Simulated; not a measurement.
Calculated field gradients at the nuclei for Si3Bi4O12

The cell is an entry of the Crystallography Open Database (COD), its atoms then relaxed with PBE in this cell.

Space group I-43d (No. 220); a = 10.3000 Å.

```csv
site,Wyckoff,site symmetry,x,y,z
Si,12a,-4..,0.3750,0.0000,0.2500
Bi,16c,.3.,0.0814,0.0814,0.0814
O,48e,1,0.0608,0.1307,0.2887
```

One atom of each set is listed; the run and its k-mesh use a cell of 38 atoms with edges of 8.92, 8.92, 8.92 Å.

Method: Kohn–Sham DFT, r2SCAN, plane waves and PAW, scalar-relativistic, 500 eV cutoff, Γ-centred 4×4×4 k-points, Fermi–Dirac smearing 0.02 eV.

C_Q = eQV_zz/h, which is 24.18 MHz for Q = 1 b and V_zz = 10²¹ V/m²; η = (V_xx − V_yy)/V_zz.

²⁰⁹Bi: I = 9/2, Q = -516.0 mb; ¹⁷O: I = 5/2, Q = -25.58 mb. Nuclear quadrupole moments: year-2017 set (Pyykkö).

Problem. Which values are expected at the nuclei?

Solution. 

```tsv
site	atoms	first shell	V_xx, V_yy, V_zz (10²¹ V/m²)	η	C_Q (MHz)
Si	6	4 O at 1.64 Å	-0.31, -0.31, 0.62	0.00	–
Bi	8	6 O at 2.21–2.57 Å	16.38, 16.38, -32.8	0.00	409
O	24	1 Si at 1.64 Å, 1 Bi at 2.21 Å, angle 137°; also 1 Bi at 2.57 Å	-0.44, -6.05, 6.49	0.87	-4.01
```

An axis of threefold or higher order runs through Si and Bi, so V_zz lies along it and η is zero.

Si has no stable isotope with a ground-state quadrupole moment in the table, so no C_Q is given.

The largest force is 0.4 eV/Å, so the atoms aren't at the calculated equilibrium and relaxing them would move these values. Spin–orbit coupling is left out, which by the program's warning shifts gradients at and beside heavy atoms such as Bi by some per cent, and by up to a factor of two.

Hardware: 1 thread of Arm Neoverse N1 (aarch64; 36 cores open to the job, memory cap 3.0 GiB, no GPU), a shared host with a load of 0.9 a core. Wall time 7.5 min, CPU time 7.5 min, peak memory 2.5 GiB.
